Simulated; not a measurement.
The calculation used DFT PBE, scalar-relativistic, plane waves, PAW. Cutoff 420 eV, Γ-centred meshes of about 0.25 Å⁻¹ or finer for metals and 0.3 Å⁻¹ for insulators (2π included), Gaussian smearing. Collinear spin where magnetic atoms keep a moment.

These relaxed cells of Gd₂ZrN₃ both derive from the rock-salt structure, more or less distorted, and differ in how Gd and Zr are arranged on its sites.

Cell 1. (ferromagnetic moments up to 6.8 μB)

```
CELL_PARAMETERS angstrom
3.40210 0.00000 0.00000
-1.70105 2.94631 0.00000
0.00000 0.00000 8.45487
ATOMIC_POSITIONS crystal
Gd 0.66667 0.33333 0.67066
Gd 0.33333 0.66667 0.32933
Zr 0.00000 0.00000 0.00000
N 0.33333 0.66667 0.85312
N 0.66667 0.33333 0.14688
N 0.00000 0.00000 0.50000
```

Cell 2. (ferromagnetic moments up to 6.8 μB)

```
CELL_PARAMETERS angstrom
-1.71446 1.71446 7.25300
1.71446 -1.71446 7.25300
1.71446 1.71446 -7.25300
ATOMIC_POSITIONS crystal
Gd 0.33629 0.33629 0.00000
Gd 0.66371 0.66371 0.00000
Zr 0.00000 0.00000 0.00000
N 0.15667 0.15667 0.00000
N 0.84333 0.84333 0.00000
N 0.50000 0.50000 0.00000
```

Task: Which ordering is lower in energy, and by how much?

Result: Cell 1 (P-3m1) is lower; cell 2 (I4/mmm) lies 40 meV/atom higher. Cell 1, 14.1 Å³/atom, no gap on its mesh: Gd is surrounded by 6 N at 2.44–2.50 Å, 9 Gd at 3.40–3.49 Å and 3 Zr at 3.41 Å; around Zr lie 6 N at 2.32 Å, 6 Zr at 3.40 Å and 6 Gd at 3.41 Å; around N on a site of symmetry 3m lie 3 Zr at 2.32 Å and 3 Gd at 2.50 Å; N on a site of symmetry -3m is surrounded by 6 Gd at 2.44 Å. Cell 2, 14.2 Å³/atom, no gap on its mesh: Gd has 5 N at 2.37–2.43 Å, 1 N at 2.61 Å and 4 Zr at 3.39 Å; Zr has 2 N at 2.27 Å, 4 N at 2.42 Å and 8 Gd at 3.39 Å; N on a site of symmetry 4mm has 1 Zr at 2.27 Å, 4 Gd at 2.43 Å and 1 Gd at 2.61 Å; around N on a site of symmetry 4/mmm lie 2 Gd at 2.37 Å and 4 Zr at 2.42 Å.

The 4f shell of Gd is treated without a Hubbard U, which places its levels poorly. The magnetic state reached may not be the lowest. With atoms moved at random, cell 1 came back. Cell 2 had no clear such test and can be a saddle point. Other orderings may lie lower. Some structure types and database cells were kept out of the candidates from the start, so a known form may be missing.

Wall times, where recorded: PBE cell relaxation (2 runs, 6 atoms), 60 s to 3 min each on one thread; PBE phonon run, 13 min on 3 threads. They ran on AMD EPYC 9R45 (Zen 5). Launch command of the longest: `dft run input.yaml --threads 3 --pin off --max-ram 7680MiB --backend cpu --events-out ev --progress --plain --runs-dir out`. This isn't a like-for-like benchmark. The hosts were shared, so the times are rough. The program was a development build.
